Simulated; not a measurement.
CdIr: convergence with k mesh

Input of the first run (k mesh 3 × 3 × 3); the others differ in this setting and in those tied to it:

File input.yaml:

```yaml
crystal:
  lattice:
    - [3.28390895, 0.0, 0.0]
    - [0.0, 3.28390895, 0.0]
    - [0.0, 0.0, 3.38617511]
  atoms:
    - { symbol: Cd, position: [-0.00929, 0.000112, 0.741704] }
    - { symbol: Ir, position: [0.50981, 0.502949, 0.028624] }
hamiltonian:
  xc: r2scan
  pseudopotentials: { kind: nc, accuracy: stringent }
kpoints:
  mp_grid: { grid: [3, 3, 3] }
scf:
  occupations: { method: fermi_dirac, width: 0.05 }
output:
  forces: true
  stress: true
  eigenvalues: true
```

Potentials or basis: PseudoDojo stringent (PBE files).

Command:

```bash
$ dft run input.yaml --threads 2 --pin off --max-ram 5632MiB --backend cpu --events-out ev --progress --plain --runs-dir out
```

The cell isn't the ideal one: atoms moved at random, drawn with an rms of 0.05 Å.

The cell was built by a generator and needn't be a form met in nature.

Hardware: 2 threads of Arm Neoverse V1, with other jobs on the host.

| k mesh | energy less the tightest run, at zero smearing (meV/atom) | pressure (GPa) | largest force (eV/Å) | SCF cycles | CPU time (s) | peak memory (GiB) |
| --- | --- | --- | --- | --- | --- | --- |
| 3 × 3 × 3 | 35.43 | 10.78 | 3.105 | 9 | 25 | 0.58 |
| 4 × 4 × 4 | -50.27 | 11.49 | 3.657 | 8 | 41 | 0.63 |
| 5 × 5 × 5 | 35.95 | 11.45 | 3.358 | 9 | 74 | 0.7 |
| 6 × 6 × 6 | -15.69 | 11.36 | 3.319 | 9 | 140 | 0.84 |
| 7 × 7 × 7 | 3.85 | 11.52 | 3.455 | 9 | 200 | 1 |
| 9 × 9 × 9 | -4.61 | 11.40 | 3.412 | 9 | 440 | 1.6 |
| 11 × 11 × 11 | -0.50 | 11.42 | 3.382 | 9 | 760 | 2.5 |
| 13 × 13 × 13 | 0.00 | 11.46 | 3.388 | 9 | 1300 | 3.7 |

Against the tightest run, the energy stays within 1 meV/atom from 11 × 11 × 11 on; the pressure stays within 0.1 GPa from 7 × 7 × 7 on. Not settled before the last step: the largest force (to 0.005 eV/Å). Meshes of other sizes hit other points, so gaps and Fermi surfaces needn't settle smoothly. The tightest run that finished is the yardstick and may itself not be fully converged.

Caveat, for the tightest run too: the meta-GGA runs on potentials made for a GGA; the potentials were made for another functional, which shifts forces and pressure. Spin-orbit coupling is left out, which matters for the levels of Ir.
